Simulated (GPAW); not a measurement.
Crystal: GePd.

```
Ge Pd
1.0
     3.17167    0.00000    0.00000
     0.00000    3.17167    0.00000
     0.00000    0.00000    3.17167
Ge Pd
1 1
Direct
  0.00000 0.00000 0.00000
  0.50000 0.50000 0.50000
```

The cell was built by a generator and needn't be a form met in nature.

Base run:

| Property | Result |
| --- | --- |
| Program | GPAW 26.7.0 |
| Functional | PBE |
| Potentials or basis | GPAW PAW data sets (gpaw-data 1.2.1) |
| Cutoff | 600 eV |
| Basis | pw |
| k mesh | 8 × 8 × 8 |
| Occupations | fermi-dirac, width 0.05 eV |
| Spin | no spin polarisation |
| Hubbard terms | Pd d U = 6 eV |

Its results: band gap on the k mesh none (metal or under the smearing width); pressure -0.2 GPa.

Problem. The run is repeated on the same cell with these changes: hubbard terms from Pd d U = 6 eV to Pd d U = 8 eV. What comes out?

Solution. Band gap on the k mesh none (metal or under the smearing width); pressure 0.3 GPa.

Caveats: U without spin polarisation on a metal has little footing; the U is typed as a test and isn't derived for this compound.

Of two timed runs behind this (PBE+U single point; inputs of 2 atoms), the shorter took 11 s of wall time and the longer 12 s, on one thread of Arm Neoverse V2. The hosts were shared with other jobs, which can slow a run.
